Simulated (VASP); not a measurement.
CrTe2:

```xyz
3
Lattice="3.8100 0.0000 0.0000 -1.9050 3.2996 0.0000 0.0000 0.0000 6.1300" Properties=species:S:1:pos:R:3 pbc="T T T"
Cr    0.0000    0.0000    0.0000
Te    0.0000    2.1997    1.5509
Te    1.9050    1.0999    4.5791
```

The cell was built by a generator and isn't the measured one.

Base run:

| Quantity | Value |
| --- | --- |
| Program | VASP 6.6.1 |
| Functional | PBE |
| Potentials or basis | VASP PAW PBE potentials, release 64 (Cr_pv, Te) |
| Cutoff | 520 eV |
| k mesh | 12 × 12 × 8 |
| Occupations | fermi-dirac, width 0.05 eV |
| Spin | collinear spin, ferromagnetic start |
| Starting moments | [3.0, 0.0, 0.0] μB |

Its results: pressure 0.7 GPa; net moment 2.45 μB per cell; site moments Cr +2.74; Te -0.17 μB; largest force 0.006 eV/Å.

Task: The run is repeated on the same cell with these changes: hubbard terms from none to Cr d U = 2 eV. What comes out?

Result: Pressure 2.9 GPa; net moment 2.66 μB per cell; site moments Cr +3.10; Te -0.21 μB; largest force 0.234 eV/Å.

Caveats: this functional lacks dispersion, which binds the layers, so the pressure and a relaxed spacing across them are unreliable; a cell with one magnetic atom can't hold antiferromagnetic order, which such compounds often take; the U is typed as a test and isn't derived for this compound (some runs).

Wall-clock times with 3 atoms in the input: PBE band structure, 5.1 min; PBE+U band structure, 5.2 min. They ran on one MPI rank of Intel Xeon 6975P-C (Granite Rapids). Launch command: `mpirun -np 1 vasp_std > vasp.out`. The times give a sense of scale, and aren't a controlled comparison. The hosts were shared with other jobs.
